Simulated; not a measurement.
All-electron card of TiBr$_{2}$

```
Ti Br
1.0
     6.49447    0.00000    0.00000
     0.00000    6.49447    0.00000
     0.00000    0.00000    3.47699
Ti Br
2 4
Direct
  0.00000 0.00000 0.00000
  0.50000 0.50000 0.50000
  0.28704 0.28704 0.00000
  0.71296 0.71296 0.00000
  0.78704 0.21296 0.50000
  0.21296 0.78704 0.50000
```

Atoms are numbered in the order listed.

The structure comes from a relaxation in the same program, started in the rutile type, and has space group P4_2/mnm. Whether it is a known phase or the ground state wasn't checked.

All numbers are computed: DFT, PBE, all-electron LAPW, scalar-relativistic; DFT, PBE, PAW with the program's default frozen-core files, scalar-relativistic.

For LAPW: a Γ-centred 5×5×8 k mesh, Fermi–Dirac smearing of 0.03 eV, basis error target 0.5 meV/atom, no spin polarisation. PAW takes a cutoff of 420 eV at this cell. The runs share mesh, smearing and spin set-up. Values come from LAPW unless marked.

* Band gap: none at this level of theory (metallic, semimetallic, or a small gap that the functional closes)
* Density of states at the Fermi level (0.2 eV bin): 4.63 states/eV per cell
* Löwdin charges (with 0.30 e of the cell spilling out of the atomic basis, so their sizes and signs hang on that basis): Ti1 0.58, Br3 -0.21 e
* Bader charges (from the PAW run): Ti1 +1.39, Br3 -0.69 e
* Volume per atom: 24.44 Å³
* Pressure at this cell: 0.0 kbar

Run times: of two timed runs behind this (inputs of 6 atoms), the shorter took 30 s of wall time and the longer 2 min, on 2 threads of Arm Neoverse V1. Launch command: `dft run input.yaml --threads 2 --pin off --max-ram 5120MiB --backend cpu --events-out ev --progress --plain --runs-dir out`. The hosts were shared with other jobs. The program was a development build.
